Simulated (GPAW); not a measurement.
## N K ELNES/XANES of wurtzite (GaN)₁₋ₓ(AlN)ₓ at x = 0.875 from DFT

What does the N K edge look like in wurtzite (GaN)₁₋ₓ(AlN)ₓ at x = 0.875?

Program: GPAW 26.7.0. Level of theory: X-ray absorption from dipole matrix elements to empty bands, plane-wave PAW revPBE. Results are calculated unless marked as measured.

**1. Set-up**

The cell holds 16 atoms: 7 Al, 8 N and 1 Ga. Cell: a = 6.243 Å, b = 5.407 Å, c = 5.007 Å, α = 90.0°, β = 90.0°, γ = 90.0°. 16-atom wurtzite cell, 7 of 8 Ga sites taken by Al at random, lattice constants typed for the ends and interpolated (Vegard).

Structure file:

```cif
data_structure
_symmetry_space_group_name_H-M 'P 1'
_symmetry_Int_Tables_number 1
_cell_length_a 6.2432
_cell_length_b 5.4068
_cell_length_c 5.0074
_cell_angle_alpha 90.000
_cell_angle_beta 90.000
_cell_angle_gamma 90.000
_cell_volume 169.03
loop_
_atom_site_label
_atom_site_type_symbol
_atom_site_fract_x
_atom_site_fract_y
_atom_site_fract_z
_atom_site_occupancy
Al1 Al 0.00079 0.99949 0.99949 1
N2 N 0.99994 0.33208 0.12284 1
Al3 Al 0.00032 0.33115 0.50206 1
N4 N 0.99918 0.00008 0.62209 1
Al5 Al 0.24560 0.50273 0.99798 1
N6 N 0.25067 0.83278 0.11974 1
Al7 Al 0.25192 0.83420 0.50433 1
N8 N 0.24779 0.50402 0.62057 1
Al9 Al 0.50175 0.99813 0.99831 1
N10 N 0.49966 0.33040 0.12529 1
Al11 Al 0.50025 0.33327 0.49437 1
N12 N 0.49819 0.99920 0.62155 1
Al13 Al 0.74885 0.50329 0.00127 1
N14 N 0.75282 0.83156 0.12247 1
Ga15 Ga 0.74916 0.83391 0.49928 1
N16 N 0.75007 0.50389 0.61810 1
```

**2. Relaxation**

Bond lengths around the absorber set the edge shape, so the atoms are relaxed before any spectrum.

Contents of relax.py:

```python
import numpy as np
from ase import Atoms
from ase.parallel import parprint, paropen
from gpaw import GPAW, PW, FermiDirac, Mixer, MixerDif, setup_paths
from ase.optimize import BFGS

atoms = Atoms('AlNAlNAlNAlNAlNAlNAlNGaN',
    cell=[[6.24325, 0, 0],
     [0, 5.406813, 0],
     [0, 0, 5.007375]],
    scaled_positions=[[0.000789, 0.999487, 0.999486],
     [0.999935, 0.332083, 0.122843],
     [0.000323, 0.331149, 0.502058],
     [0.999176, 0.000084, 0.62209],
     [0.245603, 0.502727, 0.997982],
     [0.250667, 0.832785, 0.119737],
     [0.251917, 0.834201, 0.504333],
     [0.247785, 0.504025, 0.620572],
     [0.501746, 0.998135, 0.99831],
     [0.499664, 0.3304, 0.125289],
     [0.500245, 0.333272, 0.494366],
     [0.498186, 0.999197, 0.621549],
     [0.748847, 0.503294, 0.001266],
     [0.752822, 0.831558, 0.122472],
     [0.749158, 0.833912, 0.499277],
     [0.750066, 0.50389, 0.618101]],
    pbc=True)
atoms.calc = GPAW(legacy_gpaw=True, mode=PW(500, force_complex_dtype=True), xc='revPBE', setups={},
    kpts={'size': (3, 3, 3), 'gamma': True}, occupations=FermiDirac(0.08),
    charge=0, mixer=Mixer(0.1, 5, 50), maxiter=150,
    convergence={'density': 0.0001, 'eigenstates': 1e-6}, txt='relax.txt')
steps = []
opt = BFGS(atoms, logfile='-')
opt.attach(lambda: steps.append([atoms.get_potential_energy(), float(np.linalg.norm(atoms.get_forces(), axis=1).max())]))
done = opt.run(fmax=0.05, steps=30)
out = dict(done=bool(done), steps=steps, frac=atoms.get_scaled_positions().tolist())
import json
with paropen('out.json', 'w') as f:
    json.dump(out, f)
```

Run with:

```sh
OMP_NUM_THREADS=1 mpirun -n 4 gpaw python relax.py
```

Numbers of over 12 decimals in the logs are rounded to 6 here.

The log of the run:

```text
Input parameters:
  convergence: {density: 0.0001,
                eigenstates: 1e-06}
  kpts: {gamma: True,
         size: (3, 3, 3)}
  maxiter: 150
  mixer: {backend: pulay,
          beta: 0.1,
          method: separate,
          nmaxold: 5,
          weight: 50}
  mode: {ecut: 500.0,
         force_complex_dtype: True,
         name: pw}
  occupations: {fixmagmom: False,
                name: fermi-dirac,
[...]
14 Ga    0.00379   -0.01772   -0.02330
 15 N     0.00096   -0.01530   -0.00919
Step     Time          Energy          fmax
BFGS:    0 02:40:08     -105.692261        2.439799
BFGS:    1 02:40:18     -105.924000        1.275394
BFGS:    2 02:40:29     -106.049233        0.279363
BFGS:    3 02:40:38     -106.057385        0.188910
BFGS:    4 02:40:48     -106.061465        0.124081
BFGS:    5 02:40:55     -106.063030        0.071220
BFGS:    6 02:41:02     -106.063557        0.047201
[key lines of the parts left out:]
Converged after 6 iterations.
Dipole moment: (-4.275660, 0.713626, -7.410916) |e|*Ang
Free energy:   -106.063557
Fermi level: 8.18691
```

Run time: 77 s. Hardware: 4 MPI ranks of Arm Neoverse V2, shared host; peak memory 0.28 GiB.

In 6 steps the energy fell by 371 meV (energies extrapolated to zero smearing) and the largest force to 0.047 eV/Å. Atom 16 (N; the text counts from 1, the script from 0) is among those that moved most, by 0.09 Å.

**3. The field without a hole**

The ground state comes first: it tells whether the system has a gap, which decides how the excited electron is treated.

Contents of scf.py:

```python
import numpy as np
from ase import Atoms
from ase.parallel import parprint, paropen
from gpaw import GPAW, PW, FermiDirac, Mixer, MixerDif, setup_paths
from gpaw.test import gen
setup_paths.insert(0, '.')
gen('N', name='nch1s', xcname='revPBE', corehole=(1, 0, 0), write_xml=True)
from gpaw.mpi import world
world.barrier()

atoms = Atoms('AlNAlNAlNAlNAlNAlNAlNGaN',
    cell=[[6.24325, 0, 0],
     [0, 5.406813, 0],
     [0, 0, 5.007375]],
    scaled_positions=[[0.0027708, 0.0010586, 0.002025],
     [0.0000365, 0.3334594, 0.1215825],
     [0.0017916, 0.3341668, 0.5010365],
     [0.0090083, 0.0057631, 0.6239272],
     [0.2494095, 0.5000964, 0.0014026],
     [0.2505167, 0.8319926, 0.1216403],
     [0.2499536, 0.832731, 0.5007688],
     [0.2494613, 0.5022692, 0.6208513],
     [0.4981637, 0.0010704, 0.0015717],
     [0.4987434, 0.3334071, 0.1211593],
     [0.4970453, 0.3342616, 0.5004875],
     [0.4907621, 0.0058286, 0.6235829],
     [0.7494071, 0.4965652, 0.001574],
     [0.7504204, 0.8328142, 0.104631],
     [0.7499002, 0.8339659, 0.5012747],
     [0.7493669, 0.4875521, 0.623153]],
    pbc=True)
atoms.calc = calc = GPAW(legacy_gpaw=True, mode=PW(500, force_complex_dtype=True), xc='revPBE', setups={1: 'nch1s'},
    kpts={'size': (4, 5, 5), 'gamma': True}, occupations=FermiDirac(0.05),
    charge=0, mixer=Mixer(0.1, 5, 50), maxiter=150,
    convergence={'density': 0.0001, 'eigenstates': 1e-6}, txt='scf.txt')
energy = atoms.get_potential_energy() + calc.get_reference_energy()
ef = calc.get_fermi_level()
out = dict(energy=energy, fermi=ef, forces=atoms.get_forces().tolist())
parprint(f'all-electron energy {energy:.4f} eV, Fermi level {ef:.4f} eV')
ev = np.array([[calc.get_eigenvalues(k, s) for k in range(len(calc.get_ibz_k_points()))] for s in range(calc.get_number_of_spins())])
out['homo'], out['lumo'], out['counts'] = ev[ev < ef].max(), ev[ev > ef].min(), sorted(set((ev < ef).sum((0, 2)).tolist()))
out['filled'] = (ev[:, 0] < ef).sum(1).tolist()
import json
with paropen('out.json', 'w') as f:
    json.dump(out, f)
```

Run with:

```sh
OMP_NUM_THREADS=1 mpirun -n 4 gpaw python scf.py
```

The log of the run:

```text
Input parameters:
  convergence: {density: 0.0001,
                eigenstates: 1e-06}
  kpts: {gamma: True,
         size: (4, 5, 5)}
  maxiter: 150
  mixer: {backend: pulay,
          beta: 0.1,
          method: separate,
          nmaxold: 5,
          weight: 50}
  mode: {ecut: 500.0,
         force_complex_dtype: True,
         name: pw}
  occupations: {fixmagmom: False,
                name: fermi-dirac,
                width: 0.05}
  setups: {1: nch1s}
  xc: revPBE

Initialize ...

[... PAW data sets ...]

Reference energy: -110994.743835  # eV

Spin-paired calculation

[... convergence settings ...]
Symmetries present (total): 1
  [... symmetry matrices ...]

100 k-points: 4 x 5 x 5 Monkhorst-Pack grid + [1/8,0.000000,0.000000]
51 k-points in the irreducible part of the Brillouin zone
       k-points in crystal coordinates                weights
   0:     0.00000000    0.00000000    0.00000000          1/100
   1:     0.00000000    0.00000000    0.20000000          2/100
   2:     0.00000000    0.00000000    0.40000000          2/100
   3:     0.00000000    0.20000000   -0.40000000          2/100
   4:     0.00000000    0.20000000   -0.20000000          2/100
   5:     0.00000000    0.20000000    0.00000000          2/100
   6:     0.00000000    0.20000000    0.20000000          2/100
   7:     0.00000000    0.20000000    0.40000000          2/100
   8:     0.00000000    0.40000000   -0.40000000          2/100
   9:     0.00000000    0.40000000   -0.20000000          2/100
          ...
  50:     0.50000000    0.40000000    0.40000000          2/100

Wave functions: Plane wave expansion
  Cutoff energy: 500.000 eV
  Number of coefficients (min, max): 4258, 4308
  Pulay-stress correction: 0.000000 eV/Ang^3 (de/decut=0.000000)
  Using FFTW library
  Wavefunction extrapolation:
    Improved wavefunction reuse through dual PAW basis

Occupation numbers: Fermi-Dirac:
  width: 0.0500  # eV

Eigensolver
   Davidson(niter=2)

Densities:
  Coarse grid: 35*28*27 grid
  Fine grid: 70*56*54 grid
  Total Charge: 0.000000

Density mixing:
  Method: separate
  Backend: pulay
  Linear mixing parameter: 0.1
  old densities: 5
  Width of damping distribution: 1.1
  Damping of long wavelength oscillations: 50

[... Hamiltonian set-up ...]
Number of atoms: 16
Number of atomic orbitals: 64
Number of bands in calculation: 43
Number of valence electrons: 64
Bands to converge: occupied

... initialized

Initializing position-dependent things.

Density initialized from atomic densities
Creating initial wave functions:
  43 bands from LCAO basis set

Positions:
   0 Al     0.017299    0.005724    0.010140    ( 0.0000,  0.0000,  0.0000)
   1 N      0.000228    1.802953    0.608809    ( 0.0000,  0.0000,  0.0000)
   2 Al     0.011185    1.806777    2.508878    ( 0.0000,  0.0000,  0.0000)
   3 N      0.056241    0.031160    3.124237    ( 0.0000,  0.0000,  0.0000)
   4 Al     1.557126    2.703928    0.007023    ( 0.0000,  0.0000,  0.0000)
   5 N      1.564038    4.498428    0.609099    ( 0.0000,  0.0000,  0.0000)
   6 Al     1.560523    4.502421    2.507537    ( 0.0000,  0.0000,  0.0000)
[...]
13 N      4.685062    4.502871    0.523927    ( 0.0000,  0.0000,  0.0000)
  14 Ga     4.681814    4.509098    2.510070    ( 0.0000,  0.0000,  0.0000)
  15 N      4.678485    2.636103    3.120361    ( 0.0000,  0.0000,  0.0000)

Unit cell:
           periodic     x           y           z      points  spacing
  1. axis:    yes    6.243250    0.000000    0.000000    35     0.1784
  2. axis:    yes    0.000000    5.406813    0.000000    28     0.1931
  3. axis:    yes    0.000000    0.000000    5.007375    27     0.1855

  Lengths:   6.243250   5.406813   5.007375
  Angles:   90.000000  90.000000  90.000000

Effective grid spacing dv^(1/3) = 0.1855

iter:   1  -120.278531
iter:   2  -113.345237   -1.01  -0.56
iter:   3  -105.787151   -0.41  -0.67
iter:   4  -106.150310   -1.19  -1.08
iter:   5  -106.064611   -2.13  -1.39
iter:   6  -106.064979   -3.65  -2.35
iter:   7  -106.064959c  -4.19  -2.52
iter:   8  -106.070270c  -3.32  -2.67
iter:   9  -106.065461c  -3.30  -2.44
iter:  10  -106.064767c  -4.79  -2.83
iter:  11  -106.064842c  -4.89  -3.26
iter:  12  -106.064778c  -4.82  -3.31
iter:  13  -106.064734c  -5.84  -3.45
iter:  14  -106.064733c  -6.83c -4.00
iter:  15  -106.064733c  -7.30c -4.15c

Converged after 15 iterations.

Dipole moment: (-4.275488, 0.714258, -7.412249) |e|*Ang

Energy contributions relative to reference atoms: (reference = -110994.743835)

Kinetic:       +130.919805
Potential:     -105.893589
External:        +0.000000
XC:            -130.613546
Entropy (-ST):   -0.000000
Local:           -0.477403
SIC:             +0.000000
--------------------------
Free energy:   -106.064733
Extrapolated:  -106.064733

Showing only first 2 kpts
 Kpt  Band  Eigenvalues  Occupancy
  0    30      6.15281    2.00000
  0    31      6.30137    2.00000
  0    32     10.08302    0.00000
  0    33     11.92635    0.00000

  1    30      6.06303    2.00000
  1    31      6.08542    2.00000
  1    32     10.72834    0.00000
  1    33     11.50205    0.00000

Fermi level: 8.01926

Gap: 3.782 eV
Transition (v -> c):
  (s=0, k=0, n=31, [0.00, 0.00, 0.00]) -> (s=0, k=0, n=32, [0.00, 0.00, 0.00])
No difference between direct/indirect transitions

Forces in eV/Ang:
  0 Al   -0.03909   -0.01964   -0.01557
  1 N     0.03325   -0.01410   -0.00918
  2 Al    0.00563   -0.01417    0.01373
  3 N    -0.01476   -0.01896   -0.01282
  4 Al    0.00764    0.02446    0.00822
  5 N    -0.01788    0.00289    0.00314
  6 Al   -0.00826    0.00526    0.00202
[...]
13 N    -0.02218    0.00773    0.01461
 14 Ga    0.00397   -0.01873   -0.02543
 15 N     0.00062   -0.01463   -0.01645
Scalar-relativistic atomic revPBE calculation for N (Nitrogen, Z=7)
Core hole in 1s state (1s occupation: 2.0)
300 radial gridpoints.
|------------------------------------------------|
|------------------------------------------------|
[... the atom generator's iteration count ...]

Energy contributions:
-------------------------
Kinetic:      +54.393663
XC:            -6.623569
Potential:   -102.275984
-------------------------
Total:        -54.505890

state      eigenvalue         ekin         rmax
-----------------------------------------------
1s^2.0 :   -14.147846    22.099152        0.148
2s^2.0 :    -0.684237     2.373080        1.014
2p^3.0 :    -0.258521     1.816400        0.978
-----------------------------------------------
(units: Bohr and Hartree)

Generating PAW setup
Kinetic energy of the core from tauc = 44.225605
Cutoffs:
rc(s)=1.140
rc(p)=1.000
rc(d)=1.090
rc(vbar)=1.120
rc(comp)=1.090
rc(nct)=1.140

Kinetic energy of the core states: 44.198304
Charge: 0.0
Core electrons: 2.0
Valence electrons: 5.0
Pseudo-core charge: 0.012363
Shape function alpha=8.417
Pseudo-electron charge 5.022049
state    eigenvalue         norm
--------------------------------
2s(2) :    -0.684237     1.073730
*s    :     0.315763
2p(3) :    -0.258521     0.954075
*p    :     0.741479
*d    :     0.000000
--------------------------------

Diagonalizing with gridspacing h=0.050

state   all-electron     PAW
-------------------------------
2s:      -0.684237    -0.685307
2p:      -0.258521    -0.260598
*d:                    0.046022
*f:                    0.074724
-------------------------------
all-electron energy -111100.8086 eV, Fermi level 8.0193 eV
```

Run time: 55 s. Hardware: 4 MPI ranks; peak memory 0.32 GiB.

The mesh shows a gap of 3.78 eV. The excited electron is kept all the same, so that all members of the series, with or without a gap, are treated alike.

**4. Reference energy of the cell**

The photon energy needs a difference of total energies, so the cell and mesh of the coming hole run are first run without a hole.

Changes to scf.py since step 3:

```diff
@@ -32,3 +32,3 @@
 atoms.calc = calc = GPAW(legacy_gpaw=True, mode=PW(500, force_complex_dtype=True), xc='revPBE', setups={1: 'nch1s'},
-    kpts={'size': (4, 5, 5), 'gamma': True}, occupations=FermiDirac(0.05),
+    kpts={'size': (3, 3, 3), 'gamma': True}, occupations=FermiDirac(0.02),
     charge=0, mixer=Mixer(0.1, 5, 50), maxiter=150,
```

The log of the run:

```text
Input parameters:
  convergence: {density: 0.0001,
                eigenstates: 1e-06}
  kpts: {gamma: True,
         size: (3, 3, 3)}
  maxiter: 150
  mixer: {backend: pulay,
          beta: 0.1,
          method: separate,
          nmaxold: 5,
          weight: 50}
  mode: {ecut: 500.0,
         force_complex_dtype: True,
         name: pw}
  occupations: {fixmagmom: False,
                name: fermi-dirac,
[...]
2s(2) :    -0.684237     1.073730
*s    :     0.315763
2p(3) :    -0.258521     0.954075
*p    :     0.741479
*d    :     0.000000
--------------------------------

Diagonalizing with gridspacing h=0.050

state   all-electron     PAW
-------------------------------
2s:      -0.684237    -0.685307
2p:      -0.258521    -0.260598
*d:                    0.046022
*f:                    0.074724
-------------------------------
all-electron energy -111100.8073 eV, Fermi level 7.1126 eV
[key lines of the parts left out:]
Converged after 14 iterations.
Dipole moment: (-4.275798, 0.713092, -7.410179) |e|*Ang
Free energy:   -106.063448
Fermi level: 7.11264
```

Elapsed: 19 s, on 4 MPI ranks; peak memory 0.27 GiB; 76 s of CPU time.

Reference energy: -111100.807 eV with the cores included.

[end of part 1 of 3]

[Banner, clock and machine lines of the logs are left out without a mark of their own.]

[Logs are printed without paths, hosts, clocks, repeated set-up lines and the standing remarks that a program may print on its own settings, such as how far it seeks lower states.]

[Hosts, paths, dates, database ids (printed as entryN), source tags and the programs' standing remarks are cut or masked in the printed files.]

[Lists of maxima count a maximum above −3 eV only where it reaches 4 % of the highest in the window and stands out from its surroundings by 2 % of it (1.5 % where it reaches 55 %); shoulders and weaker maxima are passed over, and of the rest the first, up to two pre-edge ones and the few strongest are named.]
